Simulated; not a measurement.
Is this SiTe2 structure a true minimum?

It was reached by relaxing an invented guess, and it needn't be the stable form of this composition.

All numbers below come from DFT PBE+D3(BJ), scalar-relativistic, plane waves, PAW. Plane waves to 420 eV, a k mesh through Γ of 12×12×4 on the computed 6-atom cell and Gaussian smearing (0.10 eV); no spin polarisation.

The cell below (6 atoms, space group P-3m1 (No. 164)) is relaxed within its symmetry.

```cif
data_structure
_symmetry_space_group_name_H-M 'P 1'
_symmetry_Int_Tables_number 1
_cell_length_a 3.7399
_cell_length_b 3.7399
_cell_length_c 13.7332
_cell_angle_alpha 90.000
_cell_angle_beta 90.000
_cell_angle_gamma 120.000
_cell_volume 166.35
loop_
_atom_site_label
_atom_site_type_symbol
_atom_site_fract_x
_atom_site_fract_y
_atom_site_fract_z
_atom_site_occupancy
Si1 Si 0.66667 0.33333 0.76081 1
Si2 Si 0.33333 0.66667 0.23919 1
Te1 Te 0.33333 0.66667 0.87958 1
Te2 Te 0.00000 0.00000 0.64171 1
Te3 Te 0.66667 0.33333 0.12042 1
Te4 Te 0.00000 0.00000 0.35829 1
```

For the test a repeat of it with 12 atoms (edges 3.74, 3.74, 27.47 Å) was strained at random (σ = 1.5 % a component), the atoms were moved at random (σ = 0.10 Å), and all was relaxed again on a coarse 6×6×1 mesh (in the run’s order of axes) with 0.20 eV smearing, with no symmetry imposed.

These runs have no spin–orbit coupling, which can matter for Te.

Task: Does it come back?

Result: It doesn't return. The energy falls by 12 meV/atom on that mesh, the volume changes by -4.3 %, and the end has space group R-3m (No. 166) at a loose tolerance. Relaxed again on a 12×12×12 mesh with 0.10 eV smearing, the new structure lies 13 meV/atom below the first (mesh in the axes of the run's cell; the cell below is made exact in the group named). Space group R-3m (No. 166), trigonal, a = 3.748 Å, c = 19.487 Å. Si is surrounded by 6 Te at 2.71 Å; Te is surrounded by 3 Si at 2.71 Å.

```
Si Te
1.0
     1.87419    1.08206    6.49563
    -1.87419    1.08206    6.49563
     0.00000   -2.16412    6.49563
Si Te
1 2
Direct
  0.50000 0.50000 0.50000
  0.25050 0.25050 0.25050
  0.74950 0.74950 0.74950
```

Wall time of the runs, where recorded: PBE+D3(BJ) single point (12 atoms), 1.9 s; PBE+D3(BJ) cell relaxation (3 runs, 3 to 12 atoms), 9.9 s to 2 min each. They ran on 4 threads of Intel Xeon 6975P-C (Granite Rapids). Launch command: `dft run input.yaml --threads 4 --pin off --max-ram 8192MiB --backend cpu --events-out ev --progress --plain --runs-dir out`. Each time covers all that its run computed. The hosts were shared, and the program was a development build.
